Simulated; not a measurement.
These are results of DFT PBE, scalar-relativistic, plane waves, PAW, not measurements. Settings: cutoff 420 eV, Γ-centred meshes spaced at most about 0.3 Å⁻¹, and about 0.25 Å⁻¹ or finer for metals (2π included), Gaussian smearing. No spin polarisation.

All energies are static (0 K, no zero-point motion).

Problem. Which of these relaxed structures of Bi₆O is the lowest in energy?
A.

Space group P-3m1 (No. 164). a = 5.544 Å, b = 5.544 Å, c = 8.063 Å, α = 90.00°, β = 90.00°, γ = 120.00°
```tsv
atom	site	symmetry	x	y	z
Bi	2c	3m.	0.0000	0.0000	0.2767
Bi	2d	3m.	0.6667	0.3333	0.0329
Bi	2d	3m.	0.3333	0.6667	0.3523
O	1a	-3m.	0.0000	0.0000	0.0000
```

B.

Space group P-31m (No. 162). a = 6.210 Å, b = 6.210 Å, c = 5.851 Å, α = 90.00°, β = 90.00°, γ = 120.00°
```tsv
atom	site	symmetry	x	y	z
Bi	6k	..m	0.3597	0.0000	0.2423
O	1a	-3.m	0.0000	0.0000	0.0000
```

Solution. B. The other, A, lies 17 meV/atom higher. Counting Bi atoms around O (those within 1.25 times the shortest such distance or 1.15 times the sum of covalent radii, 1.27 where that leaves under three; the shortest distance is added where it exceeds 1.18 times the sum of covalent radii): B has O 6 from 2.6 Å; A has O 2. Both come from invented guesses.

For metals, differences of a few meV/atom aren't resolved. These runs have no spin–orbit coupling, which can matter for Bi. Cells relaxed within their symmetry can be saddle points. Some types were kept out of the candidates beforehand, so the set may lack a known form.
